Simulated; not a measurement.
An input:

```yaml
crystal:
  lattice:
    - [4.1949796748, 0.0, 0.0]
    - [-2.0974898374, 3.6329589668, 0.0]
    - [0.0, 0.0, 13.7276594933]
  atoms:
    - { symbol: Sr, position: [1.0, 0.0, 1.0] }
    - { symbol: Sr, position: [1.0, 1.0, 0.5] }
    - { symbol: Sr, position: [0.3333333333, 0.6666666667, 0.25] }
    - { symbol: Sr, position: [0.6666666667, 0.3333333333, 0.75] }
hamiltonian:
  xc: pbesol
  pseudopotentials:
    kind: paw
    paw:
      Sr: "pseudopotentials/Sr.paw"
basis:
  ecutwfc: 420
  fft_grid_basis: typed
kpoints:
  mp_grid: { grid: [12, 12, 3], shift: [0, 0, 0] }
magnetization:
  spin_polarized: false
scf:
  occupations: { method: fermi_dirac, width: 0.1 }
```

and its output:

```
Warning: the record states the generating functional pbe (its physics header spells it `PBE`), which answers neither for hamiltonian.xc's functional nor for the pbesol family's — results may be inconsistent (PPs are generated against a specific XC)
Engine: dft, x86_64-unknown-linux-gnu
Pseudopotentials: kind: paw
Pseudopotential: Sr, paw, valence charge 10, recommended cutoff 420 eV (normal) 
Functional definition: PBEsol
  exchange = pbesol_x
  correlation = pbesol_c
Crystal: 4 atoms, lattice volume = 209.212 Å³
Basis set: ecut = 420 eV, 4023 PW (Γ)
Bands: 24, of which v1, the nominal top of the filled ones, is band 20 counted from 1 (19 counted from 0)
Symmetry: 24 space group operations
Space group: P63/mmc (ITA 194), of the structure as read, at distance tolerance 5.9e-5 Å
k-points: 38 of 432
Non-local potential: Sr, projectors of the file, l = 0: 3, l = 1: 2, l = 2: 2
PAW form: soft (Blöchl's): semilocal exchange-correlation on the pseudo side does not see the compensation charge
PAW frozen core: Sr, regenerated for the run's functional, and the local potential with it (the file was generated under x = pbe(κ = 0.804, μ = 0.2195149727645171), c = pbe(β = 0.06672455060314922))
PAW one-centre angular grid: Sr, 110 points (default); XC on 64 Gauss nodes
Initial density: superposition of atomic densities (neutral atoms: chi_scale 0, normalization atom), corrected by the library's trained network
Initial wavefunctions: pseudopotential atomic-orbital guess
Functional: x = pbesol(κ = 0.804, μ = 0.12345679012345678), c = pbesol(β = 0.046)
SCF iter   1: F=—  HF=-13968.928555 eV  |F-HF|=—  |Δ(HF+E_count)|=         —  Δρ=1.51e-3  dr2=6.10e-3  ethr=1.77e-3  ⟨swp⟩=9.9  Hψ=10974  notcnv=0
automatic band count: the SCF goes on with 28 bands, as 24 were too few: the levels above may hold too much charge
SCF iter   2: F=—  HF=-13968.929559 eV  |F-HF|=—  |Δ(HF+E_count)|=   1.00e-3  Δρ=8.26e-4  dr2=2.73e-3  ethr=1.53e-5  ⟨swp⟩=2.8  Hψ=1981  notcnv=0
SCF iter   3: F=—  HF=-13968.929136 eV  |F-HF|=—  |Δ(HF+E_count)|=   4.22e-4  Δρ=1.93e-4  dr2=1.53e-4  ethr=6.83e-6  ⟨swp⟩=1.8  Hψ=1119  notcnv=0
SCF iter   4: F=—  HF=-13968.929101 eV  |F-HF|=—  |Δ(HF+E_count)|=   3.55e-5  Δρ=4.22e-5  dr2=3.52e-6  ethr=3.84e-7  ⟨swp⟩=2.1  Hψ=1293  notcnv=0
SCF iter   5: F=—  HF=-13968.928863 eV  |F-HF|=—  |Δ(HF+E_count)|=   2.38e-4  Δρ=9.73e-6  dr2=2.20e-7  ethr=8.79e-9  ⟨swp⟩=2.7  Hψ=1960  notcnv=0
SCF iter   6: F=-13968.928863 eV  HF=-13968.928863 eV  |F-HF|=8.29e-10  |Δ(HF+E_count)|=   7.59e-8  Δρ=1.91e-6  dr2=1.29e-8  ethr=2.50e-10  ⟨swp⟩=2.5  Hψ=2029  notcnv=0
SCF 1 converged in 6 iterations: F = -13968.928863 eV  dr2 = 1.29e-8
SCF converged after 6 iterations
Free energy (F): -13968.928863 eV
Harris-Foulkes:  -13968.928863 eV  (|F-HF|=8.29e-10)
Internal energy: -13968.752505 eV  (E = F + TS)
E sigma→0 (E₀):  -13968.840684 eV
Entropy (-TS):   -0.176359 eV (-44.090 meV/atom)
Fermi energy:    5.320645 eV
--- Per-component energies (eV) ---
  E_band       = -529.518106
  E_kinetic    = 967.142462
  E_local      = -3033.669027  (includes V_loc(G=0)·N_el)
  E_nonlocal   = 817.267589
  E_hartree    = 760.817180
  E_xc         = -678.348861
  E_vxc        = -635.017422  (∫ρ·V_xc dr)
  E_paw        = -10578.316319  (= ΣΔE_a)
  E_vpaw       = -166.880073  (= ΣTr[D̂ρ^β])
  E_aug_tail   = -0.000006  (compensation charges beyond the density's cutoff)
  E_ewald      = -2224.182913
  E_core_change = 0.537390  (= ΣΔE_core)
  E_smearing   = -0.176359  (= −TS)
  E_closure    = 0.000000  (closes the sum)
  Σ components = -13968.928863   (vs F -13968.928863, Δ=0.00e0)
```

Cost: the run behind this (4 atoms in its input) took 2.5 s on 2 threads of Intel Xeon 6975P-C (Granite Rapids). The host was shared, and the program was a development build.
